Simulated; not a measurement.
## Energy, volume and coordination in Bi₄O

The calculation used DFT PBE, scalar-relativistic, plane waves, PAW. Settings: cutoff 420 eV, Γ-centred meshes spaced at most about 0.3 Å⁻¹, and about 0.25 Å⁻¹ or finer for metals (2π included), Gaussian smearing. No spin polarisation.

Temperature and zero-point effects are left out. Rows are sorted by volume; energies count from the lowest form computed. Coordination counts Bi atoms around O (those within 1.25 times the shortest such distance or 1.15 times the sum of covalent radii, 1.27 where that leaves under three; the shortest distance is added where it exceeds 1.18 times the sum of covalent radii).

| row | form | source | atoms | coordination | V (Å³/atom) | gap on mesh (eV) | ΔE (meV/atom) |
| --- | --- | --- | --- | --- | --- | --- | --- |
| 1 | Pm-3m | invented | 5 | O 6 from 2.5 Å | 26.2 | 0 | 0 |
| 2 | R-3m | invented | 5 | O 6 from 2.5 Å | 26.3 | 0 | 12 |
| 3 | P-43m | invented | 5 | O 4 | 27.7 | 0 | ? |
| 4 | Im-3m | invented | 5 | O 8 from 2.8 Å | 27.8 | 0 | 132 |
| 5 | I-43m | invented | 5 | O 4 | 28.8 | 0 | 46 |
| 6 | I4/mmm | invented | 5 | O 4 | 30.8 | 0 | 30 |

The cell of row 3:

```cif
data_structure
_symmetry_space_group_name_H-M 'P 1'
_symmetry_Int_Tables_number 1
_cell_length_a 5.1722
_cell_length_b 5.1722
_cell_length_c 5.1722
_cell_angle_alpha 90.000
_cell_angle_beta 90.000
_cell_angle_gamma 90.000
_cell_volume 138.36
loop_
_atom_site_label
_atom_site_type_symbol
_atom_site_fract_x
_atom_site_fract_y
_atom_site_fract_z
_atom_site_occupancy
Bi1 Bi 0.26373 0.26373 0.26373 1
Bi2 Bi 0.73627 0.73627 0.26373 1
Bi3 Bi 0.73627 0.26373 0.73627 1
Bi4 Bi 0.26373 0.73627 0.73627 1
O1 O 0.00000 0.00000 0.00000 1
```

**Question.** Estimate the missing energy, and say where the row ranks.

**Answer.** 11 meV/atom, which puts it above row 1 and level, within the accuracy, with row 2. Counting Bi atoms around O, row 3 has O 4 and the lowest form (row 1) has O 6 from 2.5 Å.

An observed structure of this formula, if there is one, may be missing.

The k mesh leaves some 4 meV/atom of noise in the energy of each metallic cell. Spin–orbit coupling, which can matter for Bi, is left out. Cells relaxed within their symmetry can be saddle points. Some structure types and database cells were kept out of the candidates from the start, so a known form may be missing.
